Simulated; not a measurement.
Computed with an electronic-structure code, DFT PBE, scalar-relativistic, plane waves, PAW. Settings: cutoff 420 eV, Γ-centred meshes spaced at most about 0.3 Å⁻¹, and about 0.25 Å⁻¹ or finer for metals (2π included), Gaussian smearing. No spin polarisation.

These are static total energies at zero pressure.

Two forms of NaAl₅O₂ were relaxed alike.

A.

```yaml
crystal:
  lattice:
    - [2.90065, 0.00000, 0.00000]
    - [-1.45032, 2.51204, 0.00000]
    - [0.00000, 0.00000, 14.63177]
  atoms:
    - { symbol: Na, position: [0.00000, 0.00000, 0.00000] }
    - { symbol: Al, position: [0.66667, 0.33333, 0.18702] }
    - { symbol: Al, position: [0.33333, 0.66667, 0.81298] }
    - { symbol: Al, position: [0.33333, 0.66667, 0.34402] }
    - { symbol: Al, position: [0.00000, 0.00000, 0.50000] }
    - { symbol: Al, position: [0.66667, 0.33333, 0.65598] }
    - { symbol: O, position: [0.33333, 0.66667, 0.11466] }
    - { symbol: O, position: [0.66667, 0.33333, 0.88534] }
```

B.

```yaml
crystal:
  lattice:
    - [2.90216, 0.00000, 0.00000]
    - [-1.45108, 2.51335, 0.00000]
    - [0.00000, 0.00000, 14.53549]
  atoms:
    - { symbol: Na, position: [0.00000, 0.00000, 0.00000] }
    - { symbol: Al, position: [0.66667, 0.33333, 0.18774] }
    - { symbol: Al, position: [0.66667, 0.33333, 0.81226] }
    - { symbol: Al, position: [0.00000, 0.00000, 0.65989] }
    - { symbol: Al, position: [0.00000, 0.00000, 0.34011] }
    - { symbol: Al, position: [0.33333, 0.66667, 0.50000] }
    - { symbol: O, position: [0.33333, 0.66667, 0.11651] }
    - { symbol: O, position: [0.33333, 0.66667, 0.88349] }
```

Question: Which form is favoured at zero pressure, and by what margin per atom?

Answer: B is lower, by 56 meV/atom. A has space group P-3m1 (No. 164), 13.3 Å³/atom and no gap on its mesh; B has space group P-6m2 (No. 187), 13.3 Å³/atom and no gap. In A, Na is surrounded by 6 O at 2.37 Å and 6 Na at 2.90 Å; around Al on a site of symmetry 3m lie 3 O at 1.98 Å and 9 Al at 2.84–2.90 Å; O is surrounded by 3 Al at 1.98 Å, 3 Na at 2.37 Å, 6 O at 2.90 Å, 1 Al at 3.36 Å and 3 Al at 3.51 Å; 2 more sites not described. In B, around Na lie 6 O at 2.38 Å and 6 Na at 2.90 Å; Al on a site of symmetry 3m has 3 O at 1.97 Å and 9 Al at 2.78–2.90 Å; O has 3 Al at 1.97 Å and 3 Na at 2.38 Å; 2 more sites not described. Both come from invented guesses. The lowest form computed isn't among them: it has space group P-3m1 (No. 164), 13.2 Å³/atom and lies 45 meV/atom below the best shown.

Cells relaxed within their symmetry can be saddle points. Some types were kept out of the candidates beforehand, so the set may lack a known form.
